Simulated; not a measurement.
Theory: DFT PBE, scalar-relativistic, plane waves, PAW. All cells share a 420 eV cutoff and Γ-centred k meshes spaced about 0.3 Å⁻¹ or finer (0.25 for metals, 2π included). No spin polarisation.

Temperature and zero-point effects are left out.

Two forms of Ca2Si3N3 were relaxed alike.

A.

```
Ca Si N
1.0
     3.50962    2.02628    2.81493
    -3.50962    2.02628    2.81493
     0.00000   -4.05256    2.81493
Ca Si N
2 3 3
Direct
  0.81985 0.81985 0.81985
  0.18015 0.18015 0.18015
  0.30674 0.50000 0.69326
  0.69326 0.30674 0.50000
  0.50000 0.69326 0.30674
  0.69260 0.00000 0.30740
  0.30740 0.69260 0.00000
  0.00000 0.30740 0.69260
```

B.

```
Ca Si N
1.0
    10.20851    0.00000    0.00000
     0.00000    2.46705    4.20450
     0.00000   -2.46705    4.20450
Ca Si N
2 3 3
Direct
  0.81781 0.40543 0.40543
  0.18219 0.40543 0.40543
  0.85575 0.08831 0.08831
  0.14425 0.08831 0.08831
  0.00000 0.75029 0.75029
  0.13515 0.88474 0.88474
  0.86485 0.88474 0.88474
  0.00000 0.21279 0.21279
```

Task: Which would you expect to be lower, and how large is the difference?

Result: A is lower, by 275 meV/atom. A has space group R32 (No. 155), 15.0 Å³/atom and no gap on its mesh; B has space group Amm2 (No. 38), 26.5 Å³/atom and no gap. Counting N atoms around Ca and Si (those within 1.25 times the shortest such distance or 1.15 times the sum of covalent radii), A has Ca 6, Si 2 and B has Ca 3, Si 2. A holds Si–Si units of three or more atoms (shortest 2.35 Å); in B the shortest Si–Si distance is 2.95 Å. In A, around Ca lie 6 N at 2.64–2.76 Å, 6 Si at 2.96–3.02 Å and 1 Ca at 3.04 Å; Si has 2 N at 1.78 Å, 2 Si at 2.35 Å and 4 Ca at 2.96–3.02 Å; N is surrounded by 2 Si at 1.78 Å and 4 Ca at 2.64–2.76 Å. In B, Ca has 3 N at 2.47–2.52 Å, 1 Si at 2.69 Å and 2 Si at 2.93 Å; around Si on a site of symmetry m lie 2 N at 1.71–1.81 Å, 1 Ca at 2.69 Å, 2 Ca at 2.93 Å and 1 Si at 2.95 Å; N on a site of symmetry m has 2 Si at 1.71–1.78 Å and 2 Ca at 2.52 Å; 2 more sites not described. Both come from trial cells of a structure search.

No dispersion correction is applied, so the spacing and binding between layers, chains or molecules are poorly described (Amm2), and this can change margins and order among such cells. In R32, Amm2 an odd number of electrons in the primitive cell allows no gap without spin; a larger cell or a magnetic state could open one. Trial moments fell under 0.15 μB along the way in R32 and Amm2; another start might hold them. With atoms moved at random, A came back. B had no clear such test and can be a saddle point.

Wall-clock times, where recorded: PBE single point (4 runs, 8 atoms), 16 to 95 s each on one thread; PBE cell relaxation (2 runs, 8 atoms), 87 s to 2 min each on one thread; PBE phonon run, 9.9 min on 3 threads. They ran on Arm Neoverse V1. Launch command of the longest: `dft run input.yaml --threads 3 --pin off --max-ram 7680MiB --backend cpu --events-out ev --progress --plain --runs-dir out`. This isn't a like-for-like benchmark. The hosts were shared, and the program was a development build.
